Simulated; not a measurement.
**CoN under compression and expansion**

```cif
data_structure
_symmetry_space_group_name_H-M 'F-43m'
_symmetry_Int_Tables_number 216
_cell_length_a 4.2478
_cell_length_b 4.2478
_cell_length_c 4.2478
_cell_angle_alpha 90.000
_cell_angle_beta 90.000
_cell_angle_gamma 90.000
_cell_volume 76.65
loop_
_atom_site_label
_atom_site_type_symbol
_atom_site_symmetry_multiplicity
_atom_site_Wyckoff_symbol
_atom_site_fract_x
_atom_site_fract_y
_atom_site_fract_z
_atom_site_occupancy
Co1 Co 4 a 0.00000 0.00000 0.00000 1
N1 N 4 d 0.25000 0.25000 0.75000 1
```

The runs use the primitive cell with vectors (0.000, 2.124, 2.124), (2.124, 0.000, 2.124), (2.124, 2.124, 0.000) Å, to which the k mesh refers.

The cell was built from the zincblende type and relaxed in the same program, and has space group F-43m; it needn't be a known or the stable phase.

Methods: DFT, PBE, all-electron LAPW, scalar-relativistic; DFT, PBE, PAW with the program's default frozen-core files, scalar-relativistic.

For LAPW: a Γ-centred 16×16×16 k mesh, Fermi–Dirac smearing of 0.03 eV, basis error target 0.5 meV/atom, spin-polarised from start moments Co1 2 μB (the moments died away, and the run ended non-magnetic). PAW takes a cutoff of 420 eV at this cell. The runs share mesh, smearing and spin set-up. Plane-wave (PAW) pressures include the program's estimate of the Pulay term.

The cell above is scaled evenly, with fractional coordinates and shape held.

```json
{"V/V(cell)": "0.9405", "V (Å³/atom)": "9.011", "P, LAPW (GPa)": "17.42", "P, PAW (GPa)": "17.53"}
{"V/V(cell)": "0.9700", "V (Å³/atom)": "9.294", "P, LAPW (GPa)": "8.04", "P, PAW (GPa)": "8.13"}
{"V/V(cell)": "1.0000", "V (Å³/atom)": "9.581", "P, LAPW (GPa)": "-0.07", "P, PAW (GPa)": "0.00"}
{"V/V(cell)": "1.0300", "V (Å³/atom)": "9.868", "P, LAPW (GPa)": "-6.95", "P, PAW (GPa)": "-6.91"}
{"V/V(cell)": "1.0600", "V (Å³/atom)": "10.156", "P, LAPW (GPa)": "?", "P, PAW (GPa)": "?"}
```

(1) Fill in the row V/V(cell) = 1.0600.

(2) What do Birch–Murnaghan fits to the pressures give?

Results:

(1) P, LAPW (GPa) = -12.78, P, PAW (GPa) = -12.77.

(2) LAPW: V0 = 9.58 Å³/atom, B0 = 249 GPa, B0′ = 4.5; PAW: V0 = 9.58 Å³/atom, B0 = 249 GPa, B0′ = 4.4.

Cost: 10 timed runs behind this (inputs of 2 atoms) took 15 s to 2.2 min of wall time each (median 78 s), on one thread (processor not recorded). The program was a development build.
